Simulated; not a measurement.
## Is this Zr₂Ti₃C₅ stable against decomposition?

These are results of DFT PBE, scalar-relativistic, plane waves, PAW, not measurements. Settings: cutoff 420 eV, Γ-centred meshes spaced at most about 0.3 Å⁻¹, and about 0.25 Å⁻¹ or finer for metals (2π included), Gaussian smearing. No spin polarisation.

Formation energies are uncorrected and refer to the elements' standard structures at the same level.

All energies are static (0 K, no zero-point motion). The reference form of C is held partly by dispersion forces, which this level lacks.

The competitors are the elements and 10 reference phases of this chemical system (from databases or known types, among them Ti2C, Ti3C2, Ti8C5, TiC, Zr10C9, ZrC, ZrTi, ZrTi2), relaxed at the same level; other known phases may be missing.

The candidate was reached from: Zr and Ti ordered on rock salt sites.

```cif
data_structure
_symmetry_space_group_name_H-M 'P 1'
_symmetry_Int_Tables_number 1
_cell_length_a 11.4233
_cell_length_b 11.4233
_cell_length_c 11.4233
_cell_angle_alpha 163.919
_cell_angle_beta 163.919
_cell_angle_gamma 22.818
_cell_volume 114.35
loop_
_atom_site_label
_atom_site_type_symbol
_atom_site_fract_x
_atom_site_fract_y
_atom_site_fract_z
_atom_site_occupancy
Zr1 Zr 0.19615 0.19615 0.00000 1
Zr2 Zr 0.80385 0.80385 0.00000 1
Ti1 Ti 0.59466 0.59466 0.00000 1
Ti2 Ti 0.40534 0.40534 0.00000 1
Ti3 Ti 0.00000 0.00000 0.00000 1
C1 C 0.69555 0.69555 0.00000 1
C2 C 0.30445 0.30445 0.00000 1
C3 C 0.90566 0.90566 0.00000 1
C4 C 0.50000 0.50000 0.00000 1
C5 C 0.09434 0.09434 0.00000 1
```

The lowest competing mixture at this composition:

```json
{"phase": "TiC", "space group": "Fm-3m (No. 225)", "source": "textbook type", "share of atoms": "0.6000", "ΔE_f (eV/atom)": "-0.831"}
{"phase": "ZrC", "space group": "Fm-3m (No. 225)", "source": "textbook type", "share of atoms": "0.4000", "ΔE_f (eV/atom)": "-0.858"}
```

Q: What are the hull's energy here, the candidate's formation energy and its margin?

A: The hull lies at -0.842 eV/atom, the weighted sum of the last column. The candidate has -0.767 eV/atom, which is 75 meV/atom above it (74 meV/atom from unrounded values). The candidate matches no cell in the subsets of the Crystallography Open Database and the Materials Project at hand. It is metastable at best. Whether it is a true minimum wasn't tested by phonons.
